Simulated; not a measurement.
Computed with an electronic-structure code, DFT PBE, scalar-relativistic, plane waves, PAW. All cells share a 420 eV cutoff and Γ-centred k meshes spaced about 0.3 Å⁻¹ or finer (0.25 for metals, 2π included). No spin polarisation in the final relaxations.

These are static total energies at zero pressure. All come from trial cells, and lower structures may exist.

Question: These unrelaxed guesses for B2P3 are each relaxed within their symmetry. Order them by the energy at which they end, lowest first.
1.

```xyz
10
Lattice="3.2500 0.0000 0.0000 -1.6250 2.8146 0.0000 0.0000 0.0000 15.3000" Properties=species:S:1:pos:R:3 pbc="T T T"
B     0.0000    1.8764    2.5704
B     0.0000    0.0000    5.1867
B     1.6250    0.9382   12.7296
B     0.0000    0.0000   10.1133
P     0.0000    1.8764    0.5967
P     0.0000    0.0000    3.2130
P     1.6250    0.9382    5.8446
P     1.6250    0.9382   14.7033
P     0.0000    0.0000   12.0870
P     0.0000    1.8764    9.4554
```

2.

```xyz
10
Lattice="1.6250 0.9382 15.3000 -1.6250 0.9382 15.3000 0.0000 -1.8764 15.3000" Properties=species:S:1:pos:R:3 pbc="T T T"
B     0.0000    0.0000   28.0311
B     0.0000    0.0000   40.7133
B     0.0000    0.0000    5.1867
B     0.0000    0.0000   17.8689
P     0.0000    0.0000   30.0048
P     0.0000    0.0000   42.6870
P     0.0000    0.0000    9.4554
P     0.0000    0.0000    3.2130
P     0.0000    0.0000   15.8952
P     0.0000    0.0000   36.4446
```

3.

```xyz
10
Lattice="3.2500 0.0000 0.0000 -1.6250 2.8146 0.0000 0.0000 0.0000 15.3000" Properties=species:S:1:pos:R:3 pbc="T T T"
B     0.0000    1.8764    3.1824
B     0.0000    1.8764   11.0466
B     1.6250    0.9382    5.8140
B     0.0000    0.0000    8.4303
P     0.0000    1.8764    1.2240
P     0.0000    1.8764    9.0729
P     1.6250    0.9382    3.8403
P     0.0000    0.0000    6.4566
P     1.6250    0.9382   11.7045
P     0.0000    0.0000    0.0000
```

Answer: 3 (ends in P3m1, 0 meV/atom), 1 (ends in P-3m1, 157 meV/atom), 2 (ends in R-3m, 182 meV/atom).

No dispersion correction is applied, so the spacing and binding between layers, chains or molecules are poorly described (P3m1, P-3m1, R-3m), and this can change margins and order among such cells. With atoms moved at random, P3m1 came back. Without a clear test, and held by symmetry: P-3m1 and R-3m. Some types were kept out of the candidates beforehand, so the set may lack a known form.

Timing: 6 of the runs behind this (PBE cell relaxation; inputs of 10 atoms) took 12 s to 4.3 min of wall time each (median 69 s), on one thread of Intel Xeon Platinum 8488C (Sapphire Rapids). Launch command: `dft run input.yaml --threads 1 --pin off --max-ram 2560MiB --backend cpu --events-out ev --progress --plain --runs-dir out`. The hosts were shared, so the times are rough. The program was a development build.
